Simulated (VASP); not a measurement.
Crystal: Mn.

```
CELL_PARAMETERS angstrom
2.33246 0.00000 0.00000
0.00000 2.33246 0.00000
0.00000 0.00000 2.33246
ATOMIC_POSITIONS crystal
Mn 0.00000 0.00000 0.00000
```

The cell was built by a generator and needn't be a form met in nature.

```yaml
Program: VASP 6.6.1
Task: relaxation of cell and atoms
Functional: BLYP
Potentials_or_basis: VASP PAW PBE potentials, release 64 (Mn_pv)
Cutoff: 600 eV
k_mesh: 13 × 13 × 13
Occupations: fermi-dirac, width 0.1 eV
Spin: no spin polarisation
```

At the start: pressure -4.0 GPa; volume 12.69 Å³/atom.

Task: Where does the relaxation end?

Result: Over 3 steps the energy falls by 3.6 meV/atom and the volume is 12.40 Å³/atom (-2.2 %); space group Pm-3m (No. 221, to 0.05 Å).

Step by step:
```
step  energy change (eV)  largest force (eV/Å)  pressure (GPa)  volume (Å³)
   1              0.0000                0.0000           -4.02        12.69
   2              0.0007                0.0000            5.03        12.11
   3             -0.0036                0.0000           -0.06        12.40
```

Final structure:
```
Mn
1.0
     2.31487    0.00000    0.00000
     0.00000    2.31487    0.00000
     0.00000    0.00000    2.31487
Mn
1
Direct
  0.00000 0.00000 0.00000
```

Caveat: the PAW data sets were made with another functional, which shifts forces and pressure a little; the run has no spin polarisation.

Run time: the BLYP cell relaxation behind this took 36 s on one MPI rank of Intel Xeon Platinum 8559C (Emerald Rapids). Command: `mpirun -np 1 vasp_std > vasp.out`. The host was shared with other jobs, which can slow a run.
